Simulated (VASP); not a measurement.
## TePt: single point with PBE+U

The system is TePt.

```xyz
2
Lattice="3.9549 0.0000 0.0000 -1.9774 3.4250 0.0000 0.0000 0.0000 3.8598" Properties=species:S:1:pos:R:3 pbc="T T T"
Pt    0.0000    0.0000    0.0000
Te    1.9774    1.1417    1.9299
```

Measurements of this composition are mostly on another form, of space group No. 166.

```
Program                : VASP 6.6.1
Task                   : single point
Functional             : PBE
Potentials or basis    : VASP PAW PBE potentials, release 64 (Pt, Te)
Cutoff                 : 520 eV
k mesh                 : 6 × 6 × 5
Occupations            : gaussian, width 0.05 eV
Spin                   : collinear spin, zero start
Starting moments       : [0.0, 0.0] μB
Hubbard terms          : Pt d U = 4 eV
Further INCAR settings : ALGO = Fast; EDIFF = 1e-07; NBANDS = 19
```

```yaml
Pressure: -12.5 GPa
Band_gap_on_the_k_mesh: none (metal or under the smearing width)
Net_moment: 0.00 μB per cell
Valence_electrons_inside_the_program's_atomic_spheres: Pt 9.24; Te 3.16
```

Stress tensor (GPa, compression positive):
```
-10.64   0.00   0.00
  0.00 -10.64   0.00
  0.00   0.00 -16.11
```

Levels at points of the mesh, in eV from the Fermi level:
Spin up:
| k point | band 5 | band 6 | band 7 | band 8 | band 9 | band 10 | band 11 | band 12 |
| --- | --- | --- | --- | --- | --- | --- | --- | --- |
| (0.00, 0.00, 0.00) | -2.36 | -2.36 | -1.25 | 0.83 | 0.89 | 0.89 | 6.24 | 6.76 |
| (0.50, 0.00, 0.00) | -2.56 | -2.46 | -1.99 | -1.21 | 1.52 | 2.73 | 5.74 | 7.42 |
Spin down:
```tsv
k point	band 5	band 6	band 7	band 8	band 9	band 10	band 11	band 12
(0.00, 0.00, 0.00)	-2.36	-2.36	-1.25	0.83	0.89	0.89	6.24	6.76
(0.50, 0.00, 0.00)	-2.56	-2.46	-1.99	-1.21	1.52	2.73	5.74	7.42
```

Eigenvalues of the final occupation matrices:
| site | spin | trace | eigenvalues |
| --- | --- | --- | --- |
| site 1 d | 1 | 4.29 | 0.80 0.80 0.89 0.89 0.92 |
| site 1 d | 2 | 4.29 | 0.80 0.80 0.89 0.89 0.92 |

Run time: 45 s on 1 thread of Intel(R) Xeon(R) Platinum 8488C (Sapphire Rapids) (shared host), peak memory 0.2 GiB.

Caveat: the U is typed as a test and isn't derived for this compound. Spin-orbit coupling is left out, which matters for the levels of Pt, Te.
